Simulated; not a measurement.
**MoC: restoring forces**

Aim: deform MoC (atom 2 (C) moved by (0.017, 0.017, 0.017) Å) and compute stress, forces and field gradients with LAPW, PAW and all-electron datasets made for the crystal.

Method: DFT PBE, scalar-relativistic.

1 further run of the same task is left out (set aside as unsound or not needed).

## (1) The structure to begin with

The structure is cubic, space group Fm-3m (No. 225). The conventional cell has a = 4.368 Å, b = 4.368 Å, c = 4.368 Å, α = 90.00°, β = 90.00°, γ = 90.00°. Around Mo (site symmetry m-3m) lie 6 C at 2.18 Å. C (site symmetry m-3m) is surrounded by 6 Mo at 2.18 Å.

As a file:

```
Mo C
1.0
     0.00000    2.18393    2.18393
     2.18393    0.00000    2.18393
     2.18393    2.18393    0.00000
Mo C
1 1
Cartesian
  0.0000 0.0000 0.0000
  2.1839 2.1839 2.1839
```

Atoms are numbered in the order of the input: Mo1, C2.

## (2) After the deformation

Space group Fm-3m before, R3m after.

## (3) LAPW, all electrons

input.yaml reads:

```yaml
crystal:
  lattice:
    - [0.0, 2.1839327113, 2.1839327113]
    - [2.1839327113, 0.0, 2.1839327113]
    - [2.1839327113, 2.1839327113, 0.0]
  atoms:
    - { symbol: Mo, position: [0.0, 0.0, 0.0] }
    - { symbol: C, position: [0.5039655526, 0.5039655526, 0.5039655526] }
kpoints:
  mp_grid: { grid: [16, 16, 16] }
scf:
  occupations: { method: fermi_dirac, width: 0.08 }
hamiltonian:
  xc: pbe
  pseudopotentials: { kind: all_electron, lapw: { basis_error: 0.00025 } }
output:
  forces: true
  stress: true
  eigenvalues: true
```

Output, cut to the lines that bear on the results:

```text
LAPW: plane waves up to 9.760 Å⁻¹, error target 2.5e-4 eV per atom; small_component_spin mean_spin; C in spheres of 0.948 Å, 6 of its electrons in bands, Dirac shells []; Mo in spheres of 1.219 Å, 32 of its electrons in bands, Dirac shells []
[...]
Pseudopotentials: kind: all_electron
Pseudopotential: Mo, LAPW, valence charge 32, Koelling and Harmon's equation, gaussian nucleus
Pseudopotential: C, LAPW, valence charge 6, Koelling and Harmon's equation, gaussian nucleus
Functional definition: PBE
[...]
Crystal: 2 atoms, lattice volume = 20.833 Å³
Basis set: ecut = 362.90622125702265 eV, 331 PW (Γ), exchange–correlation at level 2
Bands: 23, of which v1, the nominal top of the filled ones, is band 19 counted from 1 (18 counted from 0)
Symmetry: 6 space group operations
Space group: R3m (ITA 160), of the structure as read, at distance tolerance 2.8e-5 Å
k-points: 417 of 4096 (time reversal used)
[...]
SCF iter   1: F=—  HF=-111218.013561 eV  |F-HF|=—  |Δ(HF+E_count)|=         —  Δρ=1.91e-1  dr2=9.51e0  ethr=2.50e-2  ⟨swp⟩=2.0  Hψ=112623  notcnv=0
[...]
the basis was enlarged: its passes take 248.9 KiB over the memory plan, 1 of 1 planned eigensolver slots
[...]
SCF iter  10: F=-111214.387874 eV  HF=-111214.387874 eV  |F-HF|=7.57e-8  |Δ(HF+E_count)|=   1.59e-7  Δρ=1.41e-5  dr2=5.51e-8  ethr=1.61e-9  ⟨swp⟩=2.0  Hψ=31589  notcnv=0
[...]
SCF converged after 10 iterations
Free energy (F): -111214.387874 eV
[...]
E sigma→0 (E₀):  -111214.374777 eV
Entropy (-TS):   -0.026194 eV (-13.097 meV/atom)
Fermi energy:    22.147508 eV
[...]
--- Forces (eV/Å), atoms counted from 1 ---
  atom   1  Mo     0.09760917     0.09760917     0.09760917
  atom   2  C     -0.09760577    -0.09760577    -0.09760577
[...]
--- Stress (GPa, compression-positive) ---
        0.054861      -0.022099      -0.022099
       -0.022099       0.054861      -0.022099
       -0.022099      -0.022099       0.054861
  P = ⅓ Tr σ = 0.0549 GPa (0.549 kbar)
--- Band table (eV; the first three rows and the last of 417) ---
[...]
```

Wall time 94 s (1 thread, shared host).

In short: pressure 0.05 GPa; no gap; largest force 0.169 eV/Å.

## (4) PAW on the default files

input.yaml, as its differences from that of step 3:

```diff
@@ -14,3 +14,3 @@
   xc: pbe
-  pseudopotentials: { kind: all_electron, lapw: { basis_error: 0.00025 } }
+  pseudopotentials: { kind: paw }
 output:
@@ -19 +19,2 @@
   eigenvalues: true
+  efg: { contact_densities: true }
```

Output, cut to the lines that bear on the results:

```text
Mo: output.efg is read without spin–orbit coupling, which moves field gradients at and beside such atoms by some per cent and up to a factor of two; PAW files take it under magnetization.noncollinear and magnetization.spin_orbit
[...]
Pseudopotentials: kind: paw
Pseudopotential: Mo, paw, valence charge 14, recommended cutoff 420 eV (normal)
Pseudopotential: C, paw, valence charge 4, recommended cutoff 420 eV (normal)
[... 1 set-up line as earlier in the session ...]
[...]
Crystal: 2 atoms, lattice volume = 20.833 Å³
Basis set: ecut = 420 eV, 411 PW (Γ), exchange–correlation on 48×48×48 points (8 copies of the dense FFT grid, shifted against one another)
Bands: 13, of which v1, the nominal top of the filled ones, is band 9 counted from 1 (8 counted from 0)
[... 2 set-up lines as earlier in the session ...]
[...]
  atom   1  Mo     0.09772705     0.09772705     0.09772705
  atom   2  C     -0.09769681    -0.09769681    -0.09769681
[...]
--- Stress (GPa, compression-positive) ---
        0.119375      -0.022290      -0.022290
       -0.022290       0.119375      -0.022290
       -0.022290      -0.022290       0.119375
  P = ⅓ Tr σ = 0.1194 GPa (1.194 kbar)
--- PAW observables at the nuclei: V_zz in 10²¹ V/m², potentials from the cell's mean, atoms counted from 1 ---
  atom   1  Mo V_zz =    +0.019883   η = 0.0000   by run symmetry: allowed
            electrostatic potential = -6360.597873 V   contact ρ = 595252.134656 e/Å³
  atom   2  C  V_zz =    +0.008341   η = 0.0000   by run symmetry: allowed
            electrostatic potential = -427.335759 V   contact ρ = 869.196981 e/Å³
--- Band table (eV; the first three rows and the last of 417) ---
  k-point 0: bands = ["-41.8252", "-15.6216", "-15.6216", "-15.6214", "5.9500", "17.7843", "17.8040", "17.8040", "19.2016", "19.2016", "19.7855", "19.8435", "19.8435", "28.3048", "30.6581", "42.0937", "42.1024"]
[...]
```

Wall time 7.9 s (1 thread, shared host).

Read from it: pressure 0.12 GPa; no gap; largest force 0.169 eV/Å.

## (5) All-electron PAW on datasets made for the crystal

input.yaml, as its differences from that of step 4:

```diff
@@ -14,3 +14,3 @@
   xc: pbe
-  pseudopotentials: { kind: paw }
+  pseudopotentials: { kind: all_electron, datasets: crystal }
 output:
```

Output, cut to the lines that bear on the results:

```text
[...]
band count auto-derived: 15 (N_el = 18.0; filled up to band 9; 13 by the electrons, moments and atoms)
Mo: output.efg is read without spin–orbit coupling, which moves field gradients at and beside such atoms by some per cent and up to a factor of two; PAW files take it under magnetization.noncollinear and magnetization.spin_orbit
[...]
[... 1 set-up line as earlier in the session ...]
Pseudopotential: Mo, paw, valence charge 14, recommended cutoff 360 eV (normal), Koelling and Harmon's equation, gaussian nucleus
Pseudopotential: C, paw, valence charge 4, recommended cutoff 360 eV (normal), Koelling and Harmon's equation, gaussian nucleus
[... 1 set-up line as earlier in the session ...]
[...]
Crystal: 2 atoms, lattice volume = 20.833 Å³
Basis set: ecut = 360 eV, 331 PW (Γ), exchange–correlation on 40×40×40 points (8 copies of the dense FFT grid, shifted against one another)
[...]
--- Forces (eV/Å), atoms counted from 1 ---
  atom   1  Mo     0.09757839     0.09757839     0.09757839
  atom   2  C     -0.09757498    -0.09757498    -0.09757498
[...]
--- Stress (GPa, compression-positive) ---
        0.052621      -0.022076      -0.022076
       -0.022076       0.052621      -0.022076
       -0.022076      -0.022076       0.052621
  P = ⅓ Tr σ = 0.0526 GPa (0.526 kbar)
--- PAW observables at the nuclei: V_zz in 10²¹ V/m², potentials from the cell's mean, atoms counted from 1 ---
  atom   1  Mo V_zz =    +0.020083   η = 0.0000   by run symmetry: allowed
            electrostatic potential = -6360.691381 V   contact ρ = 595306.249906 e/Å³
  atom   2  C  V_zz =    +0.008580   η = 0.0000   by run symmetry: allowed
            electrostatic potential = -427.362008 V   contact ρ = 869.346737 e/Å³
--- Band table (eV; the first three rows and the last of 417) ---
  k-point 0: bands = ["-39.9854", "-13.7797", "-13.7797", "-13.7795", "7.7940", "19.6249", "19.6445", "19.6445", "21.0401", "21.0401", "21.6222", "21.6804", "21.6804", "30.1699"]
[...]
```

Wall time 36 s (1 thread, shared host).

This run gives: pressure 0.05 GPa; no gap; largest force 0.169 eV/Å; Vzz Mo1 0.02 (η = 0.00), C2 0.01 (η = 0.00) (10²¹ V/m²).

## (6) Side by side

Stress (GPa, compression positive):

```
          method    xx    yy    zz     yz     xz     xy
            LAPW  0.05  0.05  0.05  -0.02  -0.02  -0.02
             PAW  0.12  0.12  0.12  -0.02  -0.02  -0.02
crystal datasets  0.05  0.05  0.05  -0.02  -0.02  -0.02
```

Forces (eV/Å):

```
atom  LAPW x  LAPW y  LAPW z   PAW x   PAW y   PAW z  crystal datasets x  crystal datasets y  crystal datasets z
 Mo1   0.098   0.098   0.098   0.098   0.098   0.098               0.098               0.098               0.098
  C2  -0.098  -0.098  -0.098  -0.098  -0.098  -0.098              -0.098              -0.098              -0.098
```

| method | pressure (GPa) | largest force (eV/Å) | Vzz Mo1 (10²¹ V/m²) | Vzz C2 (10²¹ V/m²) | SCF cycles, all passes | time |
| --- | --- | --- | --- | --- | --- | --- |
| LAPW | 0.05 | 0.169 | – | – | 10 | 94 s |
| PAW | 0.12 | 0.169 | 0.02 | 0.01 | 6 | 7.9 s |
| crystal datasets | 0.05 | 0.169 | 0.02 | 0.01 | 9 | 36 s |

## (7) What came out

```
                                 quantity                                           value
                                 pressure  LAPW 0.05, PAW 0.12, crystal datasets 0.05 GPa
largest shear or deviatoric stress (LAPW)                                        0.02 GPa
               force on C2 along the move                                     -0.169 eV/Å
```

**Reading.** The force on C2 points against the move, a stiffness of 5.64 eV/Å² with all periodic images moving together. No run of the undeformed cell stands beside it, so the pressure holds what the given cell had before the change. PAW: stress within 0.06 GPa of LAPW, forces within 1 meV/Å. Crystal datasets: stress within 0.01 GPa of LAPW, forces within 1 meV/Å.
